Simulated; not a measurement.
An input:

```yaml
crystal:
  lattice:
    - [0.0, 2.5125686141, 2.5125686141]
    - [2.5125686141, 0.0, 2.5125686141]
    - [2.5125686141, 2.5125686141, 0.0]
  atoms:
    - { symbol: Mn, position: [0.125, 0.125, 0.125] }
    - { symbol: Mn, position: [0.875, 0.875, 0.875] }
hamiltonian:
  xc: pbesol
  pseudopotentials:
    kind: paw
    paw:
      Mn: "pseudopotentials/Mn.paw"
basis:
  ecutwfc: 420
  fft_grid_basis: typed
kpoints:
  mp_grid: { grid: [11, 11, 11], shift: [0, 0, 0] }
magnetization:
  spin_polarized: false
scf:
  occupations: { method: fermi_dirac, width: 0.1 }
relax:
  max_steps: 60
  f_tol: 0.01
  cell: {}
```

Terminal output

```
Warning: the record states the generating functional pbe (its physics header spells it `PBE`), which answers neither for hamiltonian.xc's functional nor for the pbesol family's — results may be inconsistent (PPs are generated against a specific XC)
Engine: dft, aarch64-unknown-linux-gnu
Pseudopotentials: kind: paw
Pseudopotential: Mn, paw, valence charge 15, recommended cutoff 420 eV (normal) 
Functional definition: PBEsol
  exchange = pbesol_x
  correlation = pbesol_c
Crystal: 2 atoms, lattice volume = 31.724 Å³
Basis set: ecut = 420 eV, 609 PW (Γ), exchange–correlation on 48×48×48 points (8 copies of the dense FFT grid, shifted against one another)
Bands: 19, of which v1, the nominal top of the filled ones, is band 15 counted from 1 (14 counted from 0)
Symmetry: 48 space group operations
Space group: Fd-3m (ITA 227), of the structure as read, at distance tolerance 3.2e-5 Å
k-points: 56 of 1331
Non-local potential: Mn, projectors of the file, l = 0: 3, l = 1: 2, l = 2: 3, l = 3: 1
PAW form: soft (Blöchl's): semilocal exchange-correlation on the pseudo side does not see the compensation charge
PAW frozen core: Mn, regenerated for the run's functional, and the local potential with it (the file was generated under x = pbe(κ = 0.804, μ = 0.2195149727645171), c = pbe(β = 0.06672455060314922))
PAW one-centre angular grid: Mn, 590 points (default); XC on 64 Gauss nodes
Initial density: superposition of atomic densities (neutral atoms: chi_scale 0, normalization atom), corrected by the library's trained network
Initial wavefunctions: pseudopotential atomic-orbital guess
Functional: x = pbesol(κ = 0.804, μ = 0.12345679012345678), c = pbesol(β = 0.046)
SCF iter   1: F=—  HF=-7734.501565 eV  |F-HF|=—  |Δ(HF+E_count)|=         —  Δρ=1.31e-2  dr2=3.47e-2  ethr=1.77e-3  ⟨swp⟩=3.1  Hψ=3985  notcnv=0
SCF iter   2: F=—  HF=-7734.495801 eV  |F-HF|=—  |Δ(HF+E_count)|=   5.76e-3  Δρ=3.03e-3  dr2=2.37e-3  ethr=1.16e-4  ⟨swp⟩=2.4  Hψ=2133  notcnv=0
SCF iter   3: F=—  HF=-7734.495868 eV  |F-HF|=—  |Δ(HF+E_count)|=   6.69e-5  Δρ=1.52e-3  dr2=7.58e-4  ethr=7.91e-6  ⟨swp⟩=1.1  Hψ=1087  notcnv=0
SCF iter   4: F=—  HF=-7734.495964 eV  |F-HF|=—  |Δ(HF+E_count)|=   9.61e-5  Δρ=5.25e-4  dr2=5.74e-5  ethr=2.53e-6  ⟨swp⟩=2.0  Hψ=1421  notcnv=0
SCF iter   5: F=—  HF=-7734.495961 eV  |F-HF|=—  |Δ(HF+E_count)|=   3.10e-6  Δρ=1.12e-4  dr2=3.24e-6  ethr=1.91e-7  ⟨swp⟩=2.2  Hψ=1668  notcnv=0
SCF iter   6: F=—  HF=-7734.495961 eV  |F-HF|=—  |Δ(HF+E_count)|=   1.64e-7  Δρ=3.40e-5  dr2=3.46e-7  ethr=1.08e-8  ⟨swp⟩=2.1  Hψ=1531  notcnv=0
SCF iter   7: F=-7734.495961 eV  HF=-7734.495961 eV  |F-HF|=4.07e-10  |Δ(HF+E_count)|=   6.31e-8  Δρ=3.16e-6  dr2=1.65e-9  ethr=3.33e-10  ⟨swp⟩=4.1  Hψ=3852  notcnv=0
SCF 1 converged in 7 iterations: F = -7734.495961 eV  dr2 = 1.65e-9
relax step   1: F+E_penalty+E_count = -7734.49596122 eV  Δ(F+E_penalty+E_count) = +0.000e0 eV  max|allowed force component| = 4.626e-17 eV/Å  Δτ_max = 0.0000 Å  P = -11.543 GPa  Ω = 31.724 Å³  (7 SCF iters, dr2 threshold 1.00e-7 eV, accepted)
...
Initial wavefunctions: pseudopotential atomic-orbital guess (no wavefunctions were taken with the density)
iter 1 solved again at ethr=3.42e-8 eV; its pass at ethr=3.10e-3 eV (dr2=1.03e-5 eV) is discarded
SCF iter   1: F=—  HF=-7734.597431 eV  |F-HF|=—  |Δ(HF+E_count)|=         —  Δρ=6.95e-5  dr2=1.53e-7  ethr=3.42e-8  ⟨swp⟩=3.1  Hψ=7290  notcnv=0
SCF iter   2: F=—  HF=-7734.597433 eV  |F-HF|=—  |Δ(HF+E_count)|=   2.33e-6  Δρ=3.67e-5  dr2=5.99e-8  ethr=5.11e-10  ⟨swp⟩=2.5  Hψ=1911  notcnv=0
SCF iter   3: F=—  HF=-7734.597433 eV  |F-HF|=—  |Δ(HF+E_count)|=   3.77e-8  Δρ=8.54e-6  dr2=2.95e-9  ethr=2.00e-10  ⟨swp⟩=2.0  Hψ=1396  notcnv=0
SCF iter   4: F=—  HF=-7734.597433 eV  |F-HF|=—  |Δ(HF+E_count)|=   1.97e-9  Δρ=1.78e-6  dr2=2.95e-10  ethr=9.84e-12  ⟨swp⟩=3.0  Hψ=2075  notcnv=0
iter 5 did not close the SCF: its close was put off for the readings that it lacked (scf_convergence_deferred on its scf_iter line)
SCF iter   5: F=-7734.597433 eV  HF=-7734.597433 eV  |F-HF|=5.46e-12  |Δ(HF+E_count)|=  1.69e-10  Δρ=1.78e-7  dr2=1.63e-12  ethr=1.00e-12  ⟨swp⟩=2.0  Hψ=1434  notcnv=0
SCF iter   6: F=-7734.597433 eV  HF=-7734.597433 eV  |F-HF|=0.00e0  |Δ(HF+E_count)|=  1.09e-11  Δρ=3.49e-8  dr2=2.42e-13  ethr=1.00e-12  ⟨swp⟩=4.1  Hψ=4883  notcnv=0
SCF 5 converged in 6 iterations: F = -7734.597433 eV  dr2 = 2.42e-13
relax step   5: F+E_penalty+E_count = -7734.59743291 eV  Δ(F+E_penalty+E_count) = +3.839e-4 eV  max|allowed force component| = 3.331e-16 eV/Å  Δτ_max = 0.0000 Å  P = -0.033 GPa  Ω = 29.115 Å³  stress off target by 3.29e-2 GPa  SCF on the basis re-selected at this cell (its energy is not comparable with the rows above)  (6 SCF iters)
basis re-selected at this cell: Δ(F+E_penalty+E_count) = +3.839e-4 eV, ΔP = +0.005 GPa vs the last step (what re-selecting the basis moved, of the pressure what is left beyond the Pulay correction that the steps carried, after the strain that the cell walked since its last selection, with what the two solves' SCF thresholds leave and, on support functions, any second-order correction that the steps lacked; it is no measure of the basis error at this ecutwfc). This SCF's stress stands 3.29e-2 GPa from its target on what of the cell is left free (relax.cell.stress_tol is 5.00e-2 GPa) and its largest allowed force component is 3.33e-16 eV/Å (relax.f_tol is 1.00e-2 eV/Å): within both
SCF converged after 6 iterations
Free energy (F): -7734.597433 eV
Harris-Foulkes:  -7734.597433 eV  (|F-HF|=0.00e0)
Internal energy: -7734.533907 eV  (E = F + TS)
E sigma→0 (E₀):  -7734.565670 eV
Entropy (-TS):   -0.063526 eV (-31.763 meV/atom)
Fermi energy:    13.571018 eV
--- Per-component energies (eV) ---
  E_band       = -500.721717
  E_kinetic    = 620.621313
  E_local      = -4280.330618  (includes V_loc(G=0)·N_el)
  E_nonlocal   = 485.000945
  E_hartree    = 1781.171906
  E_xc         = -227.463104
  E_vxc        = -292.531151  (∫ρ·V_xc dr)
  E_paw        = -2540.015513  (= ΣΔE_a)
  E_vpaw       = -595.826023  (= ΣTr[D̂ρ^β])
  E_aug_tail   = -0.000019  (compensation charges beyond the density's cutoff)
  E_ewald      = -3573.858118
  E_core_change = 0.339301  (= ΣΔE_core)
  E_smearing   = -0.063526  (= −TS)
  E_closure    = -0.000000  (closes the sum)
  Σ components = -7734.597433   (vs F -7734.597433, Δ=0.00e0)
--- Forces (eV/Å), atoms counted from 1 ---
  atom   1  Mn     0.00000000     0.00000000     0.00000000
  atom   2  Mn    -0.00000000    -0.00000000    -0.00000000
  max |Σ_I F_I| component: 7.40e-17 eV/Å
--- Stress (GPa, compression-positive) ---
       -0.032874       0.000000       0.000000
       -0.000000      -0.032874       0.000000
        0.000000       0.000000      -0.032874
  P = ⅓ Tr σ = -0.0329 GPa (-0.329 kbar)
--- Relaxed structure (4 steps of the walk, 4 accepted, 1 SCFs on fresh bases) ---
  F+E_penalty+E_count = -7734.59743291 eV   max|allowed force component| = 3.331e-16 eV/Å   (the final SCF, on the basis selected at the relaxed cell)
  cell:  # Å, volume = 29.1154 Å³
    - [-6.9941942670293376e-34, 2.441730392724946, 2.441730392724946]
    - [2.4417303927249456, -2.140056253816148e-33, 2.441730392724946]
    - [2.4417303927249456, 2.441730392724946, -1.1834797698280146e-33]
  atoms:
    - { symbol: Mn, position: [0.125, 0.125, 0.125] }
    - { symbol: Mn, position: [0.8749999999999998, 0.875, 0.8750000000000001] }
```

Timing: the PBEsol relaxation behind this (2 atoms in its input) needed 4.4 s on 2 threads (processor not recorded). The program was a development build.
